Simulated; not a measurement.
# TaS3 (element-swapped structure): how the settings move a single-point run, part 3 of 3

How sensitive is a single-point run of TaS3 (element-swapped structure) to its settings? A reference run comes first, then four runs with altered input.

Reference level DFT r2SCAN, plane waves, PAW, scalar-relativistic, no spin polarisation. The steps go on from the part before.

**4. Changed: mixing.algorithm broyden, mixing.beta 0.7, mixing.ndim 4, xc_grid 3**

input.yaml reads:

```yaml
crystal:
  lattice:
    - [1.65711368, 2.84341946, 0.09268666]
    - [-1.7165664, 2.87774492, 0.04438672]
    - [0.25473702, 0.41738849, 17.24316483]
  atoms:
    - { symbol: Ta, position: [0.381071, 0.314688, 0.248187] }
    - { symbol: Ta, position: [0.667494, 0.644527, 0.757068] }
    - { symbol: S, position: [0.945969, 0.019317, 0.161004] }
    - { symbol: S, position: [0.972739, 0.983525, 0.656658] }
    - { symbol: S, position: [0.085601, 0.968609, 0.355326] }
    - { symbol: S, position: [0.990265, 0.968867, 0.836343] }
    - { symbol: S, position: [0.99062, 0.073862, 0.003577] }
    - { symbol: S, position: [0.003686, 0.008562, 0.505378] }
kpoints:
  mp_grid: { grid: [6, 6, 1], shift: [0.0, 0.5, 0.5] }
magnetization:
  spin_polarized: false
scf:
  occupations: { method: fermi_dirac }
  mixing: { algorithm: broyden, beta: 0.7, ndim: 4 }
hamiltonian:
  pseudopotentials: { kind: paw }
  xc: r2scan
basis:
  ecutwfc: 500
  xc_grid: 3
output:
  forces: true
  stress: true
  eigenvalues: true
```

Started as:

```bash
> dft run input.yaml --threads 1 --pin off --max-ram 2560MiB --backend cpu --events-out ev --progress --plain --runs-dir out
```

Log, cut to the lines that bear on the results:

```text
Warning: RAYON_NUM_THREADS=1 ignored (pool sized by the plan → 1); use --threads N
[...]
Pseudopotentials: kind: paw
Pseudopotential: Ta, paw, valence charge 13, recommended cutoff 500 eV (meta_gga), Ta.paw
Pseudopotential: S, paw, valence charge 6, recommended cutoff 500 eV (meta_gga), S.paw
Functional definition: r2SCAN
[...]
Crystal: 8 atoms, lattice volume = 166.258 Å³
[...]
  atom   5  S     -0.29601432    -0.41587798    -1.83295129
  atom   6  S     -0.58672544    -0.05859769     2.27699384
  atom   7  S      0.08259009    -0.03976439     0.15756602
  atom   8  S      0.11205077    -0.04435037    -0.01150954
[...]
--- Stress (GPa, compression-positive) ---
        0.267124       2.253624      -6.644953
        2.253624      -0.613531      -4.869087
       -6.644953      -4.869086     -11.739918
  P = ⅓ Tr σ = -4.0288 GPa (-40.288 kbar)
--- Band table (eV; the first three rows and the last of 18) ---
[...]
```

Run time: 36 s. Hardware: 1 thread of Arm Neoverse V1, shared host; peak memory 0.5 GiB.

Changing the mixing and numerical grids hardly moves the energy: 0.0 meV/atom.

**5. Variant: xc pbe, ecutwfc 350 eV**

input.yaml reads:

```yaml
crystal:
  lattice:
    - [1.65711368, 2.84341946, 0.09268666]
    - [-1.7165664, 2.87774492, 0.04438672]
    - [0.25473702, 0.41738849, 17.24316483]
  atoms:
    - { symbol: Ta, position: [0.381071, 0.314688, 0.248187] }
    - { symbol: Ta, position: [0.667494, 0.644527, 0.757068] }
    - { symbol: S, position: [0.945969, 0.019317, 0.161004] }
    - { symbol: S, position: [0.972739, 0.983525, 0.656658] }
    - { symbol: S, position: [0.085601, 0.968609, 0.355326] }
    - { symbol: S, position: [0.990265, 0.968867, 0.836343] }
    - { symbol: S, position: [0.99062, 0.073862, 0.003577] }
    - { symbol: S, position: [0.003686, 0.008562, 0.505378] }
kpoints:
  mp_grid: { grid: [6, 6, 1], shift: [0.0, 0.5, 0.5] }
magnetization:
  spin_polarized: false
scf:
  occupations: { method: fermi_dirac }
hamiltonian:
  pseudopotentials: { kind: paw }
  xc: pbe
basis:
  ecutwfc: "350 eV"
output:
  forces: true
  stress: true
  eigenvalues: true
  write_density: true
  write_potential: true
  elf: true
  volumetric_format: npy
```

Started as:

```bash
> dft run input.yaml --threads 1 --pin off --max-ram 2560MiB --backend cpu --events-out ev --progress --plain --runs-dir out
```

Log, cut to the lines that bear on the results:

```text
Warning: basis.ecutwfc = 350 eV is below the records' recommended 420 eV, and the density's cutoff is lower with it unless basis.ecutrho_ratio is high enough to keep the records' density cutoff: compare with a run at a higher cutoff
Warning: RAYON_NUM_THREADS=1 ignored (pool sized by the plan → 1); use --threads N
[...]
[... 1 set-up line as earlier in the session ...]
Pseudopotential: Ta, paw, valence charge 13, recommended cutoff 420 eV (normal), Ta.paw
Pseudopotential: S, paw, valence charge 6, recommended cutoff 420 eV (normal), S.paw
Functional definition: PBE
[...]
  atom   3  S      3.39742340     1.92389313    -2.17048782
  atom   4  S      0.36234607     0.85864148     0.61423247
  atom   5  S     -0.27301872    -0.41503223    -1.65684106
  atom   6  S     -0.59629416    -0.03515473     2.45975789
  atom   7  S      0.07984685    -0.04592887     0.11973226
  atom   8  S      0.10224448    -0.03952016    -0.02090366
[...]
--- Stress (GPa, compression-positive) ---
        1.165985       2.295830      -6.633637
        2.295830       0.216804      -4.880272
       -6.633637      -4.880272      -8.711493
  P = ⅓ Tr σ = -2.4429 GPa (-24.429 kbar)
--- Band table (eV; the first three rows and the last of 18) ---
[...]
```

Run time: 16 s. Hardware: 1 thread of Arm Neoverse V1, shared host; peak memory 0.35 GiB.

A change of functional puts the total energy on another scale; the pressure goes from -4.0 to -2.4 GPa and the largest force goes from 5.59 to 5.61 eV/Å. The cutoff changed too. The cutoff is under what these potentials recommend, as the log warns, so basis error is mixed in.

**6. Variant: mp_grid.shift [0.5, 0.5, 0.0]**

input.yaml reads:

```yaml
crystal:
  lattice:
    - [1.65711368, 2.84341946, 0.09268666]
    - [-1.7165664, 2.87774492, 0.04438672]
    - [0.25473702, 0.41738849, 17.24316483]
  atoms:
    - { symbol: Ta, position: [0.381071, 0.314688, 0.248187] }
    - { symbol: Ta, position: [0.667494, 0.644527, 0.757068] }
    - { symbol: S, position: [0.945969, 0.019317, 0.161004] }
    - { symbol: S, position: [0.972739, 0.983525, 0.656658] }
    - { symbol: S, position: [0.085601, 0.968609, 0.355326] }
    - { symbol: S, position: [0.990265, 0.968867, 0.836343] }
    - { symbol: S, position: [0.99062, 0.073862, 0.003577] }
    - { symbol: S, position: [0.003686, 0.008562, 0.505378] }
kpoints:
  mp_grid: { grid: [6, 6, 1], shift: [0.5, 0.5, 0.0] }
magnetization:
  spin_polarized: false
scf:
  occupations: { method: fermi_dirac }
hamiltonian:
  pseudopotentials: { kind: paw }
  xc: r2scan
basis:
  ecutwfc: 500
output:
  forces: true
  stress: true
  eigenvalues: true
  write_density: true
  write_potential: true
  elf: true
  volumetric_format: npy
```

Started as:

```bash
> dft run input.yaml --threads 1 --pin off --max-ram 2560MiB --backend cpu --events-out ev --progress --plain --runs-dir out
```

Log, cut to the lines that bear on the results:

```text
Warning: RAYON_NUM_THREADS=1 ignored (pool sized by the plan → 1); use --threads N
[...]
[... 4 set-up lines as earlier in the session ...]
[...]
Crystal: 8 atoms, lattice volume = 166.258 Å³
[...]
  atom   5  S     -0.35149784    -0.47086447    -1.93243119
  atom   6  S     -0.57606268     0.03670609     2.32199205
  atom   7  S      0.04579412    -0.14494310     0.03250819
  atom   8  S      0.11053860    -0.04477970    -0.02747395
[...]
--- Stress (GPa, compression-positive) ---
       -0.349942       2.221485      -6.522179
        2.221485      -0.914354      -4.925894
       -6.522179      -4.925893     -10.204932
  P = ⅓ Tr σ = -3.8231 GPa (-38.231 kbar)
--- Band table (eV; the first three rows and the last of 18) ---
[...]
```

It took 47 s on 1 thread of Arm Neoverse V1, shared host; peak memory 0.68 GiB.

Changing the k-point mesh moves the energy by -24.2 meV/atom, and the largest force goes from 5.59 to 5.55 eV/Å. The energy is not variational in the mesh, so the sign tells nothing.

**7. All runs together**

This closing draws on all 3 parts.

| run | ending | energy change | pressure (GPa) | gap (eV) | force (eV/Å) | cycles | time |
| --- | --- | --- | --- | --- | --- | --- | --- |
| reference | converged | 0 | -4.0 | 0.00 | 5.59 | 12 | 40 s |
| 1: occupations.method tetrahedron_uncorrected, hubbard.sites [{species: Ta, l: d, u_eff: 8.0}], hubbard.double_counting fll | converged | +2.33 eV/atom (σ→0) (U changed: no physical gain or loss) | 1.2 | 0.00 | 5.87 | 61 | 3.1 min |
| 2: mixing.algorithm broyden, mixing.beta 0.7, mixing.ndim 4, xc_grid 3 | converged | 0.0 meV/atom | -4.0 | 0.00 | 5.59 | 13 | 36 s |
| 3: xc pbe, ecutwfc 350 eV | converged | not comparable | -2.4 | 0.00 | 5.61 | 9 | 16 s |
| 4: mp_grid.shift [0.5, 0.5, 0.0] | converged | -24.2 meV/atom | -3.8 | 0.00 | 5.55 | 12 | 47 s |

Times don't compare one to one where runs were asked for different outputs or read a saved state (see the inputs); cycles may leave out searches for a lower state.

Residual by cycle in the longest SCF loop of each run; runs are numbered as in the table. The quantity is the density residual dr2, in eV.

| cycle | reference | run 1 | run 2 | run 3 | run 4 |
| --- | --- | --- | --- | --- | --- |
| 1 | 0.899 | 57 | 0.899 | 0.671 | 1.14 |
| 6 | 0.00172 | 0.143 | 0.00108 | 1.9e-5 | 0.00173 |
| 12 | 4.3e-8 | 0.0076 | 2.5e-7 | - | 2.8e-8 |
| 17 | - | 0.00754 | - | - | - |
| 23 | - | 0.00258 | - | - | - |
| 28 | - | 0.0029 | - | - | - |
| 34 | - | 7.5e-4 | - | - | - |
| 39 | - | 0.00289 | - | - | - |
| 45 | - | 0.00105 | - | - | - |
| 50 | - | 5.4e-4 | - | - | - |
| 56 | - | 1.2e-5 | - | - | - |
| 61 | - | 5.3e-8 | - | - | - |

**Reading.** Of the converged runs whose energies compare with the reference's, «mp_grid.shift [0.5, 0.5, 0.0]» moves the energy most (-24.2 meV/atom). Run 3 ran under the cutoff that the potentials recommend, as the log warns, so basis error is mixed into its values. A changed U is a change of model: its shifts are not errors of convergence.

The reference is no final answer either: its mesh is coarse for a cell with so small a gap or none; the cell is far from equilibrium (-4 GPa, forces up to 5.6 eV/Å), so its values aren't those of the relaxed material; the structure is made up and not relaxed.
